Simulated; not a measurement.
Method: DFT PBE, scalar-relativistic, plane waves, PAW. Settings: cutoff 420 eV, Γ-centred meshes spaced at most about 0.3 Å⁻¹, and about 0.25 Å⁻¹ or finer for metals (2π included), Gaussian smearing. No spin polarisation.

Each guess is relaxed in cell and atoms at zero pressure, on a coarse mesh first where it starts far from rest and then on a converged one. The steps can't lower the symmetry of the start, but it can rise. Energies are static (0 K, no zero-point motion).

Two unrelaxed guesses for Al₃GaIr:

A.

```
Al Ga Ir
1.0
     3.55422    0.00000    0.00000
     0.00000    3.55422    0.00000
     0.00000    0.00000    6.05908
Al Ga Ir
3 1 1
Cartesian
  0.0000 0.0000 4.6375
  0.0000 0.0000 1.4216
  0.0000 0.0000 3.0295
  1.7771 1.7771 3.0295
  1.7771 1.7771 0.0000
```

B.

```
Al Ga Ir
1.0
     4.00956    0.00000    0.00000
     0.00000    4.00956    0.00000
     0.00000    0.00000    4.00956
Al Ga Ir
3 1 1
Direct
  0.00000 0.50000 0.00000
  0.00000 0.00000 0.50000
  0.50000 0.00000 0.00000
  0.00000 0.00000 0.00000
  0.50000 0.50000 0.50000
```

**Question.** Do they relax into the same structure? If not, which is lower?

**Answer.** No. A ends lower, by 0.83 eV/atom. A: P4/mmm at 15.3 Å³/atom → P4/mmm at 18.0 Å³/atom; B: Pm-3m at 12.9 Å³/atom → Pm-3m (antiperovskite type) at 19.3 Å³/atom. Counting all near atoms (those within 1.25 times the shortest distance at each site; a plus sign parts nearer from farther groups; a slash parts the counts of unlike sites), the end of A has Al 4+2/6, Ga 4, Ir 8+4 and the end of B has Al 2, Ga 6, Ir 12+8. End of A. Conventional cell: a = 3.377 Å, c = 7.902 Å. Around Al on a site of symmetry 4mm lie 2 Al at 2.63–2.64 Å and 4 Ir at 2.73 Å; Ga is surrounded by 4 Al at 2.39 Å; around Ir lie 8 Al at 2.73 Å; 1 more site not described. End of B. Conventional cell: a = 4.590 Å. Al has 2 Ga at 2.30 Å, 4 Ir at 3.25 Å and 8 Al at 3.25 Å; Ga is surrounded by 6 Al at 2.30 Å; around Ir lie 12 Al at 3.25 Å.

Ends held by symmetry can be saddle points. Neither end is the lowest form computed: that has space group Cm (No. 8) and lies 0.52 eV/atom below the better end. Even the lowest of the cells shown lies +0.10 eV/atom against the elements. Spin–orbit coupling, which can matter for Ir, is left out. Some candidate types were left out of the draw beforehand, so a known form may be missing.
